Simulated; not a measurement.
Method: DFT PBE, scalar-relativistic, plane waves, PAW. All cells share a 420 eV cutoff and Γ-centred k meshes spaced at most about 0.3 Å⁻¹ (about 0.25 or finer for metals, 2π included). Spin is collinear.

Each guess is relaxed in cell and atoms at zero pressure, on a coarse mesh first where it starts far from rest and then on a converged one. The steps can't lower the symmetry of the start, but it can rise. Energies are static (0 K, no zero-point motion).

Two unrelaxed guesses for Al₂CrN₃:

A. (collinear spin from parallel moments)

```
CELL_PARAMETERS angstrom
-1.63199 1.63199 6.92395
1.63199 -1.63199 6.92395
1.63199 1.63199 -6.92395
ATOMIC_POSITIONS crystal
Al 0.66667 0.66667 0.00000
Al 0.33333 0.33333 0.00000
Cr 0.00000 0.00000 0.00000
N 0.16667 0.16667 0.00000
N 0.83333 0.83333 0.00000
N 0.50000 0.50000 0.00000
```

B. (collinear spin from parallel moments)

```
CELL_PARAMETERS angstrom
3.26398 0.00000 0.00000
-1.63199 2.82669 0.00000
0.00000 0.00000 7.99509
ATOMIC_POSITIONS crystal
Al 0.00000 0.00000 0.00000
Al 0.66667 0.33333 0.33333
Cr 0.33333 0.66667 0.66667
N 0.33333 0.66667 0.91667
N 0.66667 0.33333 0.58333
N 0.00000 0.00000 0.25000
```

Problem. Do they relax into the same structure? If not, which is lower?

Solution. No. B ends lower, by 53 meV/atom. A: I4/mmm at 12.3 Å³/atom → I4/mmm at 8.7 Å³/atom; B: P3m1 at 12.3 Å³/atom → P3m1 at 10.8 Å³/atom. Counting N atoms around Al and Cr (those within 1.25 times the shortest such distance or 1.15 times the sum of covalent radii, 1.27 where that leaves under three), the end of A has Al 6, Cr 6 and the end of B has Al 4, Cr 4. End of A. Conventional cell: a = 2.907 Å, c = 12.334 Å. Around Al lie 6 N at 2.03–2.06 Å; Cr is surrounded by 6 N at 2.06–2.08 Å; N on a site of symmetry 4mm has 5 Al at 2.03–2.06 Å and 1 Cr at 2.08 Å; 1 more site not described. End of B. Conventional cell: a = 3.109 Å, c = 7.713 Å. Al on its first site is surrounded by 4 N at 1.89–1.93 Å; around Cr lie 4 N at 1.92–1.97 Å; around N on its first site lie 3 Al at 1.89 Å and 1 Cr at 1.97 Å; 3 more sites not described.

Ends held by symmetry can be saddle points. Another magnetic order may lie lower.
